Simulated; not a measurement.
**Ag₂S: levels along high-symmetry lines**

```
S Ag
1.0
     0.00000    3.11770    3.11770
     3.11770    0.00000    3.11770
     3.11770    3.11770    0.00000
S Ag
1 2
Direct
  0.00000 0.00000 0.00000
  0.25000 0.25000 0.25000
  0.75000 0.75000 0.75000
```

Atom numbers follow the list: S1, Ag2, Ag3.

The structure comes from a relaxation in the same program, started in the fluorite type, and has space group Fm-3m. Whether it is a known phase or the ground state wasn't checked.

The calculation used DFT, PBE, all-electron LAPW, scalar-relativistic.

Sampling and basis: a Γ-centred 11×11×11 k mesh, Fermi–Dirac smearing of 0.05 eV, basis error target 0.5 meV/atom, no spin polarisation.

Points in fractions of the reciprocal vectors of this cell: Γ (0, 0, 0), X (0.5, 0, 0.5), U (0.625, 0.25, 0.625), K (0.375, 0.375, 0.75), L (0.5, 0.5, 0.5), W (0.5, 0.25, 0.75). The path joins them by straight lines in the order Γ–X–U–K–Γ–L–W–X; legs that retrace an earlier one aren't tabulated. Energies are in eV from the Fermi level.

Task: Metal or insulator at this level of theory?

Result: No gap opens: metallic or semimetallic.

Task: Tabulate bands 22 to 29, counted from the lowest band of the run, along the path.

Result: 
```json
{"k (1/Å)": "0.00", "point": "Γ", "band 22": "-2.56", "band 23": "-2.56", "band 24": "-1.25", "band 25": "-0.05", "band 26": "-0.05", "band 27": "-0.05", "band 28": "4.40", "band 29": "4.40"}
{"k (1/Å)": "0.25", "point": "", "band 22": "-2.84", "band 23": "-2.57", "band 24": "-1.46", "band 25": "-0.33", "band 26": "-0.33", "band 27": "0.39", "band 28": "3.91", "band 29": "4.73"}
{"k (1/Å)": "0.50", "point": "", "band 22": "-3.06", "band 23": "-2.58", "band 24": "-1.83", "band 25": "-1.02", "band 26": "-1.02", "band 27": "1.32", "band 28": "3.29", "band 29": "5.67"}
{"k (1/Å)": "0.76", "point": "", "band 22": "-3.04", "band 23": "-2.59", "band 24": "-2.06", "band 25": "-1.83", "band 26": "-1.83", "band 27": "2.09", "band 28": "2.95", "band 29": "5.62"}
{"k (1/Å)": "1.01", "point": "X", "band 22": "-3.03", "band 23": "-2.59", "band 24": "-2.27", "band 25": "-2.27", "band 26": "-2.09", "band 27": "2.30", "band 28": "2.84", "band 29": "5.55"}
{"k (1/Å)": "1.10", "point": "", "band 22": "-3.04", "band 23": "-2.69", "band 24": "-2.36", "band 25": "-2.17", "band 26": "-2.08", "band 27": "2.38", "band 28": "2.92", "band 29": "5.51"}
{"k (1/Å)": "1.19", "point": "", "band 22": "-3.07", "band 23": "-2.85", "band 24": "-2.61", "band 25": "-2.07", "band 26": "-1.98", "band 27": "2.50", "band 28": "3.21", "band 29": "5.40"}
{"k (1/Å)": "1.27", "point": "", "band 22": "-3.12", "band 23": "-3.03", "band 24": "-2.93", "band 25": "-2.05", "band 26": "-1.77", "band 27": "2.56", "band 28": "3.72", "band 29": "5.22"}
{"k (1/Å)": "1.36", "point": "U", "band 22": "-3.22", "band 23": "-3.21", "band 24": "-3.20", "band 25": "-2.01", "band 26": "-1.56", "band 27": "2.59", "band 28": "4.25", "band 29": "5.00"}
{"k (1/Å)": "1.52", "point": "", "band 22": "-3.30", "band 23": "-3.24", "band 24": "-3.20", "band 25": "-1.97", "band 26": "-1.60", "band 27": "2.89", "band 28": "4.46", "band 29": "4.74"}
{"k (1/Å)": "1.67", "point": "", "band 22": "-3.28", "band 23": "-3.28", "band 24": "-3.18", "band 25": "-1.92", "band 26": "-1.71", "band 27": "3.33", "band 28": "4.33", "band 29": "4.59"}
{"k (1/Å)": "1.83", "point": "", "band 22": "-3.30", "band 23": "-3.24", "band 24": "-3.20", "band 25": "-1.97", "band 26": "-1.60", "band 27": "2.89", "band 28": "4.46", "band 29": "4.74"}
{"k (1/Å)": "1.98", "point": "K", "band 22": "-3.22", "band 23": "-3.21", "band 24": "-3.20", "band 25": "-2.01", "band 26": "-1.56", "band 27": "2.59", "band 28": "4.25", "band 29": "5.00"}
{"k (1/Å)": "2.25", "point": "", "band 22": "-3.39", "band 23": "-3.39", "band 24": "-2.81", "band 25": "-1.77", "band 26": "-0.94", "band 27": "2.34", "band 28": "4.28", "band 29": "4.47"}
{"k (1/Å)": "2.52", "point": "", "band 22": "-3.23", "band 23": "-2.99", "band 24": "-2.13", "band 25": "-1.19", "band 26": "-0.45", "band 27": "1.33", "band 28": "3.76", "band 29": "4.60"}
{"k (1/Å)": "2.78", "point": "", "band 22": "-2.80", "band 23": "-2.66", "band 24": "-1.53", "band 25": "-0.38", "band 26": "-0.15", "band 27": "0.32", "band 28": "3.87", "band 29": "4.65"}
{"k (1/Å)": "3.05", "point": "Γ", "band 22": "-2.56", "band 23": "-2.56", "band 24": "-1.25", "band 25": "-0.05", "band 26": "-0.05", "band 27": "-0.05", "band 28": "4.40", "band 29": "4.40"}
{"k (1/Å)": "3.27", "point": "", "band 22": "-2.68", "band 23": "-2.68", "band 24": "-1.46", "band 25": "-0.15", "band 26": "-0.15", "band 27": "0.12", "band 28": "3.96", "band 29": "4.70"}
{"k (1/Å)": "3.49", "point": "", "band 22": "-2.97", "band 23": "-2.97", "band 24": "-2.07", "band 25": "-0.34", "band 26": "-0.34", "band 27": "0.45", "band 28": "3.75", "band 29": "5.28"}
{"k (1/Å)": "3.70", "point": "", "band 22": "-3.34", "band 23": "-3.34", "band 24": "-2.85", "band 25": "-0.48", "band 26": "-0.48", "band 27": "0.61", "band 28": "4.38", "band 29": "5.56"}
{"k (1/Å)": "3.92", "point": "L", "band 22": "-3.63", "band 23": "-3.63", "band 24": "-3.25", "band 25": "-0.52", "band 26": "-0.52", "band 27": "0.64", "band 28": "4.89", "band 29": "5.59"}
{"k (1/Å)": "4.10", "point": "", "band 22": "-3.52", "band 23": "-3.48", "band 24": "-3.23", "band 25": "-0.98", "band 26": "-0.68", "band 27": "1.23", "band 28": "4.81", "band 29": "5.19"}
{"k (1/Å)": "4.28", "point": "", "band 22": "-3.37", "band 23": "-3.32", "band 24": "-3.23", "band 25": "-1.56", "band 26": "-1.13", "band 27": "2.23", "band 28": "4.51", "band 29": "4.82"}
{"k (1/Å)": "4.46", "point": "", "band 22": "-3.28", "band 23": "-3.28", "band 24": "-3.18", "band 25": "-1.92", "band 26": "-1.71", "band 27": "3.33", "band 28": "4.33", "band 29": "4.59"}
{"k (1/Å)": "4.63", "point": "W", "band 22": "-3.32", "band 23": "-3.25", "band 24": "-3.15", "band 25": "-2.03", "band 26": "-2.03", "band 27": "4.37", "band 28": "4.37", "band 29": "4.42"}
{"k (1/Å)": "4.76", "point": "", "band 22": "-3.37", "band 23": "-3.19", "band 24": "-2.90", "band 25": "-2.04", "band 26": "-2.03", "band 27": "3.67", "band 28": "3.84", "band 29": "4.85"}
{"k (1/Å)": "4.89", "point": "", "band 22": "-3.11", "band 23": "-3.08", "band 24": "-2.60", "band 25": "-2.08", "band 26": "-2.06", "band 27": "2.96", "band 28": "3.34", "band 29": "5.23"}
{"k (1/Å)": "5.01", "point": "", "band 22": "-3.05", "band 23": "-2.77", "band 24": "-2.36", "band 25": "-2.17", "band 26": "-2.08", "band 27": "2.48", "band 28": "2.97", "band 29": "5.47"}
{"k (1/Å)": "5.14", "point": "X", "band 22": "-3.03", "band 23": "-2.59", "band 24": "-2.27", "band 25": "-2.27", "band 26": "-2.09", "band 27": "2.30", "band 28": "2.84", "band 29": "5.55"}
```

Timing: the run behind this (3 atoms in its input) needed 47 s of wall time on one thread (processor not recorded). The program was a development build.
